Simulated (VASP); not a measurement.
**SnS in VASP 6.6.1, single-point calculation**

INCAR

```
EDIFF = 1E-7
LASPH = .TRUE.
ENCUT = 520
NSW = 0
NELM = 93
ISIF = 2
NBANDS = 17
LREAL = .FALSE.
ISMEAR = -1
LWAVE = .FALSE.
LCHARG = .FALSE.
ISYM = 3
GGA = PE
PREC = Accurate
IBRION = -1
SIGMA = 0.02
```

KPOINTS

```
KPOINTS created by Atomic Simulation Environment
0
Monkhorst-Pack
8 8 8
0 0 0
```

POSCAR

```
Sn S
 1.0000000000000000
    -0.0399207446000000    2.8926801278999998    2.8926801278999998
     2.8926801278999998   -0.0399207446000000    2.8926801278999998
     2.8926801278999998    2.8926801278999998   -0.0399207446000000
 Sn  S
   1   1
Cartesian
  0.0000000000000000  0.0000000000000000  0.0000000000000000
  2.8727197555999999  2.8727197555999999  2.8727197555999999
```

The recommended PBE PAW datasets give the neutral cell 20 valence electrons.

Command

```
mpirun -np 1 vasp_std
```

Task: Predict the outcome of this run.

Result: VASP stopped with an error.

OSZICAR

```
N       E                     dE             d eps       ncg     rms          rms(c)
DAV:   1     0.137409141050E+03    0.13741E+03   -0.98060E+03  2077   0.150E+03
DAV:   2     0.429952190159E+01   -0.13311E+03   -0.12882E+03  2256   0.363E+02
DAV:   3    -0.874180114804E+01   -0.13041E+02   -0.12948E+02  2443   0.970E+01
DAV:   4    -0.910888093075E+01   -0.36708E+00   -0.36669E+00  2583   0.170E+01
DAV:   5    -0.911998625480E+01   -0.11105E-01   -0.11105E-01  2933   0.288E+00
```

Standard output (part)

```
POSCAR found type information on POSCAR SnS
 POSCAR found :  2 types and       2 ions
 LDA part: xc-table for (Slater+PW92), standard interpolation
 POSCAR, INCAR and KPOINTS ok, starting setup
 WAVECAR not read
 entering main loop
|                     _     ____    _    _    _____     _                     |
|                    | |   | |_) | | |  | | | |  __    | |                    |
|                    |_|   |  _ <  | |  | | | | |_ |   |_|                    |
|                     _    | |_) | | |__| | | |__| |    _                     |
|     internal error in CHECK_FULL_KPOINTS: KPOINTS_FULL not properly         |
|     initialised                                                             |
|     If you are not a developer, you should not encounter this problem.      |
|     Please submit a bug report.                                             |
```

Time and hardware: the VASP run behind this (2 atoms in its input) lasted 15 s of wall time on one MPI rank of Intel Xeon Platinum 8488C. The host was shared with other jobs.
